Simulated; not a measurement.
## Relaxing gallium (omega (AlB2-type))

Method: DFT, LDA (PW92), plane waves (420 eV) with PAW, scalar-relativistic. The PAW files were generated under PBE, with cores re-solved for the functional.

k-point mesh 8×8×11, Fermi-Dirac smearing 0.1 eV, no spin polarisation. Cell and atoms relax.

Starting structure:

```yaml
crystal:
  lattice:
    - [4.8020307411, 0.0, 0.0]
    - [-2.4010153706, 4.1586806116, 0.0]
    - [0.0, 0.0, 2.9436448443]
  atoms:
    - { symbol: Ga, position: [0.0, 0.0, 0.0] }
    - { symbol: Ga, position: [0.3333333333, 0.6666666667, 0.5] }
    - { symbol: Ga, position: [0.6666666667, 0.3333333333, 0.5] }
hamiltonian:
  xc: lda
  pseudopotentials:
    kind: paw
    paw:
      Ga: "pseudopotentials/Ga.paw"
basis:
  ecutwfc: 420
  fft_grid_basis: typed
kpoints:
  mp_grid: { grid: [8, 8, 11], shift: [0, 0, 0] }
magnetization:
  spin_polarized: false
scf:
  occupations: { method: fermi_dirac, width: 0.1 }
relax:
  max_steps: 60
  f_tol: 0.01
  cell: {}
output:
  write_density: true
  write_potential: true
  elf: true
  volumetric_format: npy
```

Problem. What cell does the relaxation end in?

Solution. P6/mmm with a = 4.552 Å, c = 2.918 Å (c/a = 0.641); 17.45 Å³ per atom against 19.59 at the start (-10.9 %).

Problem. How much energy does the relaxation gain?

Solution. 44.8 meV per atom.

Path of the relaxation (the plane waves are chosen anew near the end, which can shift the energy a little):

```json
{"step": "0", "E − E(final) (meV/atom)": "44.83", "V (Å³/atom)": "19.595", "P (GPa)": "-5.57", "max force (eV/Å)": "0.000"}
{"step": "1", "E − E(final) (meV/atom)": "1.39", "V (Å³/atom)": "17.369", "P (GPa)": "0.10", "max force (eV/Å)": "0.000"}
{"step": "2", "E − E(final) (meV/atom)": "1.28", "V (Å³/atom)": "17.408", "P (GPa)": "-0.04", "max force (eV/Å)": "0.000"}
{"step": "3", "E − E(final) (meV/atom)": "1.33", "V (Å³/atom)": "17.794", "P (GPa)": "-1.07", "max force (eV/Å)": "0.000"}
{"step": "4", "E − E(final) (meV/atom)": "0.54", "V (Å³/atom)": "17.486", "P (GPa)": "-0.25", "max force (eV/Å)": "0.000"}
{"step": "5", "E − E(final) (meV/atom)": "-0.34", "V (Å³/atom)": "17.467", "P (GPa)": "-0.04", "max force (eV/Å)": "0.000"}
{"step": "6", "E − E(final) (meV/atom)": "-0.35", "V (Å³/atom)": "17.454", "P (GPa)": "0.00", "max force (eV/Å)": "0.000"}
{"step": "7", "E − E(final) (meV/atom)": "0.00", "V (Å³/atom)": "17.454", "P (GPa)": "0.00", "max force (eV/Å)": "0.000"}
```

The run behind this (3 atoms in its input) needed 18 s of wall time on 2 threads of Arm Neoverse V1. The host was shared, so the time is rough. The program was a development build.
